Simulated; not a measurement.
**SrTe in the NiAs-type structure**

Level of theory: DFT, PBE, scalar-relativistic, no spin polarisation; plane waves to 420 eV with PAW datasets, 8×8×6 k-mesh, Gaussian smearing of 0.05 eV. The datasets are the program's generated set soft_2.

```
Sr Te
1.0
     4.67352    0.00000    0.00000
    -2.33676    4.04738    0.00000
     0.00000    0.00000    8.12476
Sr Te
2 2
Direct
  0.00000 0.00000 0.00000
  0.00000 0.00000 0.50000
  0.33333 0.66667 0.25000
  0.66667 0.33333 0.75000
```

This is a trial structure: the heavier alkaline earths' oxides and chalcogenides take the rock-salt structure.

The cell above was scaled in volume, and shape and atoms were relaxed at each volume within its symmetry. Energies are counted from the cell above.

Cell and atoms are those of this level's equilibrium.

```
V (Å³/atom)  ΔE (meV/atom)  P (GPa)  gap on the mesh (eV)
      36.31           12.7      2.0                  1.77
      36.88            6.5      1.4                  1.80
      37.65            1.6      0.7                  1.85
      38.42            0.0      0.0                  1.89
      39.19              ?        ?                     ?
      39.96            5.8     -1.2                  1.96
      41.11           16.7     -1.9                  2.00
      42.26           32.4     -2.5                  2.04
```

Problem. Fill in the withheld row.

Solution. ΔE (meV/atom): 1.5, P (GPa): -0.6, gap on the mesh (eV): 1.92.

Problem. What do the points give for the equilibrium volume, the bulk modulus and its pressure derivative (third-order Birch–Murnaghan)?

Solution. V0 = 38.42 Å³/atom, B0 = 32 GPa, B0′ = 4.2.

B0·V0 = 31.8 GPa × 38.42 Å³ = 7.63 eV/atom sets the scale: near the minimum ΔE ≈ ½ B0 V0 x², with x = V/V0 − 1, and a pressure of 0.3 GPa squeezes the volume by about 1 %. At the ends of the curve: x = −5.5 % predicts 11.5 meV/atom and the run gives 12.7; x = +10.0 % predicts 38.2 meV/atom and the run gives 32.4. The curve is steeper than the parabola on the compressed side and flatter on the expanded side: the bulk modulus rises with pressure.

Kohn–Sham gaps of semilocal functionals lie under measured ones, often by a third or more. No spin–orbit coupling, a notable omission for heavy elements.

Wall-clock times with 4 atoms in the input, where recorded: PBE fixed-volume relaxation (7 runs), 10 to 16 s each; PBE single point, 35 s. They ran on 2 threads of Arm Neoverse V2. Launch command: `dft run input.yaml --threads 2 --pin off --max-ram 2662MiB --backend cpu --events-out ev --progress --plain --runs-dir out`. Each time covers all that its run computed. The hosts were shared, so the times are rough. The program was a development build.
